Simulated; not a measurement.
Below is a relaxed structure of Ga₂PdS₂. The cell was found from a structure generator's guess, not taken from experiment.

These are results of DFT PBE, scalar-relativistic, plane waves, PAW, not measurements. Cutoff 420 eV, Γ-centred mesh, Gaussian smearing, no spin polarisation.

```cif
data_structure
_symmetry_space_group_name_H-M 'P 1'
_symmetry_Int_Tables_number 1
_cell_length_a 4.3060
_cell_length_b 5.0259
_cell_length_c 5.0259
_cell_angle_alpha 98.847
_cell_angle_beta 90.000
_cell_angle_gamma 90.000
_cell_volume 107.47
loop_
_atom_site_label
_atom_site_type_symbol
_atom_site_fract_x
_atom_site_fract_y
_atom_site_fract_z
_atom_site_occupancy
Ga1 Ga 0.00000 0.52623 0.92924 1
Ga2 Ga 0.00000 0.92924 0.52623 1
Pd1 Pd 0.00000 0.40985 0.40985 1
S1 S 0.50000 0.59520 0.59520 1
S2 S 0.00000 0.02545 0.02545 1
```

The zero of energy is the elements' standard structures at the same level; no fitted shifts are applied.

(1) Find its symmetry and describe it.

(2) How far does it lie from the elements in energy?

(3) Is it a metal?

Results:

(1) Amm2 (No. 38). Conventional cell: a = 4.306 Å, b = 7.635 Å, c = 6.538 Å. Ga has 1 S at 2.48 Å, 2 Pd at 2.57–2.59 Å, 1 S at 2.63 Å and 2 S at 2.78 Å; Pd is surrounded by 3 S at 2.47–2.51 Å and 4 Ga at 2.57–2.59 Å; around S on its first site lie 2 Pd at 2.47 Å and 4 Ga at 2.78 Å; S on its second site is surrounded by 2 Ga at 2.48 Å, 1 Pd at 2.51 Å and 2 Ga at 2.63 Å.

(2) −0.19 eV/atom.

(3) Yes, bands cross the Fermi level on the 8×6×6 mesh.

The last run used an 8×6×6 mesh (in the run's order of axes) for its 5-atom cell and Gaussian smearing of 0.10 eV. The reference form of S is held partly by dispersion forces, which this level lacks. A structure relaxed within its symmetry needn't be a true minimum. Another cell of the same search, in P-1, lies 296 meV/atom lower, so this cell isn't the stable form at this level.

Wall-clock times, where recorded: PBE single point (2 runs, 5 atoms), 43 to 52 s each on one thread; PBE cell relaxation (4 runs, 5 to 10 atoms), 1.8 to 6.4 min each on 1 to 4 threads. They ran on Arm Neoverse N1. Launch command of the longest: `dft run input.yaml --threads 4 --pin off --max-ram 10240MiB --backend cpu --events-out ev --progress --plain --runs-dir out`. Each time covers all that its run computed. The hosts were shared, so the times are rough. The program was a development build.
